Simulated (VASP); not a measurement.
Results of a VASP single-point calculation on GeSe (strained rocksalt)

POSCAR

```
Ge Se
 1.0000000000000000
    -0.0352793865000000    2.8037200846000001    2.8037200846000001
     2.8037200846000001   -0.0352793865000000    2.8037200846000001
     2.8037200846000001    2.8037200846000001   -0.0352793865000000
 Ge  Se
   1   1
Cartesian
  0.0000000000000000  0.0000000000000000  0.0000000000000000
  2.7860803913499996  2.7860803913499996  2.7860803913499996
```

| Item | Value |
| --- | --- |
| gap between bands v and c | -0.13 eV (bands overlap: a metal) |
| least direct gap | 0.02 eV |

Band v is the last that the valence electrons fill when counted band by band, and c is the next. Levels in eV from the top of v:

```json
{"point": "Γ", "v−1": "-2.85", "v": "-2.65", "c": "3.92", "c+1": "4.01"}
{"point": "X", "v−1": "-4.71", "v": "-4.56", "c": "2.98", "c+1": "5.55"}
{"point": "K", "v−1": "-4.14", "v": "-3.42", "c": "3.35", "c+1": "3.54"}
{"point": "L", "v−1": "-2.57", "v": "-0.17", "c": "-0.13", "c+1": "0.31"}
{"point": "W", "v−1": "-5.94", "v": "-1.30", "c": "0.95", "c+1": "5.56"}
```

Question: Which of these levels of theory gave these results?
A. PBE
B. PBE0
C. PBE with spin–orbit coupling
D. r²SCAN
E. LDA
F. HSE06
G. PBEsol

Answer: D.

The INCAR was:

```
ALGO = Normal
NELM = 120
NBANDS = 17
ENCUT = 520
PREC = Accurate
LWAVE = .FALSE.
IBRION = -1
EDIFF = 1E-7
ISIF = 2
LREAL = .FALSE.
SIGMA = 0.02
LCHARG = .FALSE.
ISMEAR = -1
NSW = 0
METAGGA = R2SCAN
LASPH = .TRUE.
```

The r2SCAN single point behind this (2 atoms in its input) took 2.8 min on one MPI rank of Intel Xeon Platinum 8488C. Launch command: `mpirun -np 1 vasp_std`. The host was shared with other jobs, which can slow a run.
